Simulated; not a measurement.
input.yaml

```yaml
crystal:
  lattice:
    - [3.8391029496, 0.0, 0.0]
    - [-1.9195514748, 3.3247606821, 0.0]
    - [0.0, 0.0, 6.31648713]
  atoms:
    - { symbol: Tm, position: [0.3333333333, 0.6666666667, 0.25], spin: 1.272 }
    - { symbol: Tm, position: [0.6666666667, 0.3333333333, 0.75], spin: -1.266 }
hamiltonian:
  xc: revpbe
  pseudopotentials:
    kind: paw
    paw:
      Tm: "pseudopotentials/Tm.paw"
basis:
  ecutwfc: 420
  fft_grid_basis: typed
kpoints:
  mp_grid: { grid: [13, 13, 7], shift: [0, 0, 0] }
magnetization:
  spin_polarized: true
scf:
  occupations: { method: fermi_dirac, width: 0.05 }
output:
  stress: true
```

and its output:

```
Warning: where an SCF of this run starts from atoms to list the orders of its open shells, Tm (site 0, from 0) starts with 1.50 μB on its 4f shell, in the place of the 1.27 μB that the deck gives it: an open f shell starts with all that it can hold by Hund's first rule. To start from spheres of the given moment, type scf.initial_density.shell_occupations: []
Warning: where an SCF of this run starts from atoms to list the orders of its open shells, Tm (site 1, from 0) starts with -1.50 μB on its 4f shell, in the place of the -1.27 μB that the deck gives it: an open f shell starts with all that it can hold by Hund's first rule. To start from spheres of the given moment, type scf.initial_density.shell_occupations: []
Engine: dft, x86_64-unknown-linux-gnu
Pseudopotentials: kind: paw
Pseudopotential: Tm, paw, valence charge 23, recommended cutoff 420 eV (normal) 
Functional definition: revPBE
  parameter kappa = 1.245
  parameter beta = 0.06672455060314922
  exchange = pbe_x(kappa = kappa, mu = beta*pi^2/3)
  correlation = pbe_c(beta = beta)
Crystal: 2 atoms, lattice volume = 80.624 Å³
Basis set: ecut = 420 eV, 1581 PW (Γ)
Bands: 30, of which v1, the nominal top of the filled ones, is band 23 counted from 1 (22 counted from 0)
Symmetry: 12 space group operations
Space group: P-6m2 (ITA 187), of the structure as read, at distance tolerance 4.3e-5 Å
Magnetic group: BNS 187.209 (UNI 1439), of the structure as read, at distance tolerance 4.3e-5 Å
k-points: 84 of 1183 (time reversal used)
Non-local potential: Tm, projectors of the file, l = 0: 3, l = 1: 2, l = 2: 2, l = 3: 3
PAW form: soft (Blöchl's): semilocal exchange-correlation on the pseudo side does not see the compensation charge
PAW frozen core: Tm, regenerated for the run's functional, and the local potential with it (the file was generated under x = pbe(κ = 0.804, μ = 0.2195149727645171), c = pbe(β = 0.06672455060314922))
PAW one-centre angular grid: Tm, 590 points (default); XC on 64 Gauss nodes
Initial density: superposition of atomic densities (chi_scale 0.1, normalization cell)
Starting moments: Σ|m| = 2.538 μB on 2 of 2 sites
Initial wavefunctions: pseudopotential atomic-orbital guess
Functional: x = revpbe(κ = 1.245, μ = 0.2195149727645171), c = pbe(β = 0.06672455060314922)
SCF iter   1: F=—  HF=-25840.401109 eV  |F-HF|=—  |Δ(HF+E_count)|=         —  Δρ=9.71e-3 (↑9.71e-3 ↓9.71e-3)  dr2=9.44e-2  dr2_m=5.52e-2  M=0.000 μB ∫|m|=2.786 μB  β_m=0.30  ethr=3.10e-3  ⟨swp⟩=5.2  Hψ=19947  notcnv=0
Mixer restart at iter 1: flushing history
spin=Collinear: Kerker preconditioning applied to the charge; magnetization (m = ρ↑ − ρ↓) channel mixes plain (no charge-response kernel on spin).
SCF iter   2: F=—  HF=-25840.438798 eV  |F-HF|=—  |Δ(HF+E_count)|=   3.77e-2  Δρ=8.48e-3 (↑8.48e-3 ↓8.48e-3)  dr2=5.97e-2  dr2_m=4.29e-2  M=0.000 μB ∫|m|=2.750 μB  β_m=0.50  ethr=2.05e-4  ⟨swp⟩=3.0  Hψ=11548  notcnv=0  defer=68
...
SCF iter  47: F=—  HF=-25840.130615 eV  |F-HF|=—  |Δ(HF+E_count)|=   5.00e-6  Δρ=5.63e-5 (↑2.01e-5 ↓5.63e-5)  dr2=1.08e-6  dr2_m=6.15e-7  M=0.052 μB ∫|m|=2.563 μB  β_m=0.74  ethr=1.79e-9  ⟨swp⟩=4.2  Hψ=58431  notcnv=0  defer=122  recentre
SCF iter  48: F=—  HF=-25840.130616 eV  |F-HF|=—  |Δ(HF+E_count)|=   1.46e-6  Δρ=2.00e-5 (↑3.91e-6 ↓2.00e-5)  dr2=1.23e-7  dr2_m=7.06e-8  M=0.050 μB ∫|m|=2.561 μB  β_m=0.84  ethr=1.79e-9  ⟨swp⟩=4.0  Hψ=54658  notcnv=0  defer=122
SCF iter  49: F=—  HF=-25840.130622 eV  |F-HF|=—  |Δ(HF+E_count)|=   5.74e-6  Δρ=1.04e-5 (↑2.20e-6 ↓1.04e-5)  dr2=4.25e-8  dr2_m=2.00e-8  M=0.050 μB ∫|m|=2.562 μB  β_m=0.92  ethr=2.68e-10  ⟨swp⟩=4.0  Hψ=54250  notcnv=0  defer=122
SCF iter  50: F=—  HF=-25840.130624 eV  |F-HF|=—  |Δ(HF+E_count)|=   2.23e-6  Δρ=8.30e-6 (↑1.38e-6 ↓8.30e-6)  dr2=1.53e-8  dr2_m=1.31e-8  M=0.051 μB ∫|m|=2.562 μB  β_m=0.96  ethr=9.24e-11  ⟨swp⟩=4.9  Hψ=66159  notcnv=0  defer=122
SCF iter  51: F=—  HF=-25840.130625 eV  |F-HF|=—  |Δ(HF+E_count)|=   1.75e-7  Δρ=4.96e-6 (↑9.69e-7 ↓4.96e-6)  dr2=8.71e-9  dr2_m=4.42e-9  M=0.051 μB ∫|m|=2.562 μB  β_m=0.98  ethr=3.32e-11  ⟨swp⟩=3.0  Hψ=42866  notcnv=0  defer=123
SCF iter  52: F=—  HF=-25840.130625 eV  |F-HF|=—  |Δ(HF+E_count)|=   5.59e-8  Δρ=1.65e-6 (↑8.93e-7 ↓1.65e-6)  dr2=1.09e-9  dr2_m=6.12e-10  M=0.051 μB ∫|m|=2.562 μB  β_m=0.99  ethr=1.89e-11  ⟨swp⟩=3.0  Hψ=43654  notcnv=0  defer=123
SCF iter  53: F=—  HF=-25840.130625 eV  |F-HF|=—  |Δ(HF+E_count)|=   9.00e-9  Δρ=1.14e-6 (↑7.48e-7 ↓1.14e-6)  dr2=1.75e-9  dr2_m=1.14e-10  M=0.051 μB ∫|m|=2.562 μB  β_m=0.88  ethr=2.38e-12  ⟨swp⟩=3.5  Hψ=52037  notcnv=0  defer=122
SCF iter  54: F=—  HF=-25840.130625 eV  |F-HF|=—  |Δ(HF+E_count)|=   2.18e-9  Δρ=4.86e-7 (↑3.29e-7 ↓4.86e-7)  dr2=2.22e-10  dr2_m=3.37e-11  M=0.051 μB ∫|m|=2.562 μB  β_m=0.94  ethr=2.38e-12  ⟨swp⟩=3.1  Hψ=47932  notcnv=0  defer=122
SCF iter  55: F=—  HF=-25840.130625 eV  |F-HF|=—  |Δ(HF+E_count)|=   1.16e-9  Δρ=5.14e-7 (↑3.38e-7 ↓5.14e-7)  dr2=2.68e-10  dr2_m=6.77e-11  M=0.051 μB ∫|m|=2.562 μB  β_m=0.97  ethr=1.00e-12  ⟨swp⟩=3.2  Hψ=46473  notcnv=0  defer=122
SCF iter  56: F=-25840.130625 eV  HF=-25840.130625 eV  |F-HF|=1.94e-8  |Δ(HF+E_count)|=   1.34e-9  Δρ=4.28e-6 (↑4.28e-6 ↓2.42e-6)  dr2=1.86e-8  dr2_m=4.27e-9  M=0.051 μB ∫|m|=2.562 μB  ethr=1.00e-12  ⟨swp⟩=3.7  Hψ=76788  notcnv=0
SCF 2 converged in 56 iterations: F = -25840.130625 eV  dr2 = 1.86e-8
Symmetry: 1 space group operations
k-points: 592 of 1183 (time reversal used)
Initial density: read from a saved state, or passed on in memory by an earlier SCF of this step, an earlier step, the calling program or the single point that the run made first
Starting moments: Σ|m| = 2.538 μB on 2 of 2 sites; this step starts from the density that it was given
Initial wavefunctions: those read from a saved state, or passed on in memory by an earlier step or the calling program
iter 1 solved again at ethr=4.05e-11 eV; its pass at ethr=2.17e-6 eV (dr2=1.87e-8 eV) is discarded
SCF iter   1: F=—  HF=-25840.130625 eV  |F-HF|=—  |Δ(HF+E_count)|=         —  Δρ=4.28e-6 (↑4.28e-6 ↓2.42e-6)  dr2=1.87e-8  dr2_m=4.27e-9  M=0.051 μB ∫|m|=2.562 μB  ethr=4.05e-11  ⟨swp⟩=1.1  Hψ=209379  notcnv=0
spin=Collinear: Kerker preconditioning applied to the charge; magnetization (m = ρ↑ − ρ↓) channel mixes plain (no charge-response kernel on spin).
SCF iter   2: F=—  HF=-25840.130683 eV  |F-HF|=—  |Δ(HF+E_count)|=   5.84e-5  Δρ=1.09e-3 (↑9.13e-4 ↓1.09e-3)  dr2=1.58e-3  dr2_m=3.59e-4  M=0.066 μB ∫|m|=2.563 μB  ethr=2.17e-6  ⟨swp⟩=2.4  Hψ=197075  notcnv=0
SCF iter   3: F=—  HF=-25840.131020 eV  |F-HF|=—  |Δ(HF+E_count)|=   3.37e-4  Δρ=6.64e-4 (↑6.64e-4 ↓5.74e-4)  dr2=5.65e-4  dr2_m=1.40e-4  M=0.055 μB ∫|m|=2.558 μB  ethr=2.17e-6  ⟨swp⟩=2.0  Hψ=130820  notcnv=0
SCF iter   4: F=—  HF=-25840.131026 eV  |F-HF|=—  |Δ(HF+E_count)|=   5.32e-6  Δρ=3.42e-4 (↑2.74e-4 ↓3.42e-4)  dr2=1.52e-4  dr2_m=3.50e-5  M=0.051 μB ∫|m|=2.559 μB  ethr=2.17e-6  ⟨swp⟩=1.0  Hψ=75840  notcnv=0
SCF iter   5: F=—  HF=-25840.131041 eV  |F-HF|=—  |Δ(HF+E_count)|=   1.59e-5  Δρ=4.45e-5 (↑4.45e-5 ↓3.07e-5)  dr2=2.37e-6  dr2_m=5.55e-7  M=0.046 μB ∫|m|=2.558 μB  ethr=6.03e-7  ⟨swp⟩=2.1  Hψ=88296  notcnv=0
SCF iter   6: F=—  HF=-25840.131050 eV  |F-HF|=—  |Δ(HF+E_count)|=   8.50e-6  Δρ=1.05e-5 (↑1.05e-5 ↓5.66e-6)  dr2=7.85e-8  dr2_m=2.44e-8  M=0.045 μB ∫|m|=2.558 μB  ethr=2.17e-10  ⟨swp⟩=3.9  Hψ=183361  notcnv=0
```

The run was cut off at its time limit.

The f occupation was not exhaustively searched.

The revPBE equation of state behind this (2 atoms in its input) was stopped at its time limit after 16 min of wall time on 4 threads (processor not recorded). The program was a development build.
